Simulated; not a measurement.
The cell is Ga₃BAs₄ as one 8-atom ordering (P-4m2) on the zincblende lattice; cell and atoms were relaxed with r2SCAN. Space group P-4m2 (No. 115), tetragonal; a = 3.833 Å, c = 11.063 Å in the conventional setting, 20.31 Å³ an atom. B has 4 As at 2.22 Å; As has 2 B at 2.22 Å and 2 Ga at 2.42 Å; Ga has 4 As at 2.41–2.42 Å; As has 4 Ga at 2.41 Å; Ga has 4 As at 2.41 Å.

```cif
data_structure
_symmetry_space_group_name_H-M 'P-4m2'
_symmetry_Int_Tables_number 115
_cell_length_a 3.8325
_cell_length_b 3.8325
_cell_length_c 11.0635
_cell_angle_alpha 90.000
_cell_angle_beta 90.000
_cell_angle_gamma 90.000
_cell_volume 162.50
loop_
_atom_site_label
_atom_site_type_symbol
_atom_site_symmetry_multiplicity
_atom_site_Wyckoff_symbol
_atom_site_fract_x
_atom_site_fract_y
_atom_site_fract_z
_atom_site_occupancy
B1 B 1 a 0.00000 0.00000 0.00000 1
As1 As 2 g 0.00000 0.50000 0.10145 1
Ga1 Ga 2 f 0.50000 0.50000 0.23523 1
As2 As 2 g 0.50000 0.00000 0.36742 1
Ga2 Ga 1 d 0.00000 0.00000 0.50000 1
```

4 runs of a plane-wave code on this cell differ in the functional (and in the settings that go with it). Levels are in eV from each run's valence top; v1 is the last filled band, c1 the first empty one.

Run A, mean stress +0.4 GPa (compression positive):
```tsv
point	v5	v3	v1	c1	c2	c3
Γ	-1.71	-0.26	0.00	1.29	1.30	2.24
X	-1.62	-1.25	-1.09	1.26	1.91	3.04
M	-4.23	-3.41	-3.22	1.80	1.80	1.81
```

Run B, mean stress +0.2 GPa (compression positive):
```tsv
point	v5	v3	v1	c1	c2	c3
Γ	-1.74	-0.24	0.00	1.95	1.97	2.89
X	-1.63	-1.28	-1.11	1.92	2.56	3.72
M	-4.30	-3.45	-3.26	2.46	2.46	2.47
```

Run C, mean stress 0.0 GPa (compression positive):
```tsv
point	v5	v3	v1	c1	c2	c3
Γ	-1.65	-0.30	0.00	0.82	0.88	1.80
X	-1.59	-1.20	-1.05	0.80	1.49	2.53
M	-4.05	-3.28	-3.09	1.43	1.48	1.48
```

Run D, mean stress +2.6 GPa (compression positive):
```tsv
point	v5	v3	v1	c1	c2	c3
Γ	-1.58	-0.31	0.00	0.54	0.63	1.39
X	-1.52	-1.15	-1.00	0.54	1.10	2.18
M	-3.92	-3.15	-2.96	1.15	1.20	1.20
```

Task: Match the runs to PBE, r2SCAN, HSE06, PBE0.

Result: A is HSE06, B is PBE0, C is r2SCAN, D is PBE. In order of the gap: PBE 0.54, r2SCAN 0.80, HSE06 1.26, PBE0 1.92 eV.

Note: simulated data, non-magnetic, for a generated structure that need not be the stable one.

Spin-orbit coupling is left out.

The stress of a hybrid is loosely converged in these runs.

The meshes of the hybrids are coarse, so their gaps aren't converged to the digits shown.

Wall times with 8 atoms in the input: PBE band structure, 27 s; r2SCAN single point, 29 s; PBE relaxation, 76 s; r2SCAN relaxation, 92 s; PBE0 single point, 5.1 min; HSE06 single point, 5.4 min. They ran on 4 threads of Intel Xeon at 2.5 GHz (Skylake/Cascade Lake). Launch command: `dft run input.yaml --threads 4 --pin off --max-ram 6451MiB --backend cpu --events-out ev --progress --plain --runs-dir out`. This isn't a like-for-like benchmark. The hosts were shared, and the program was a development build.
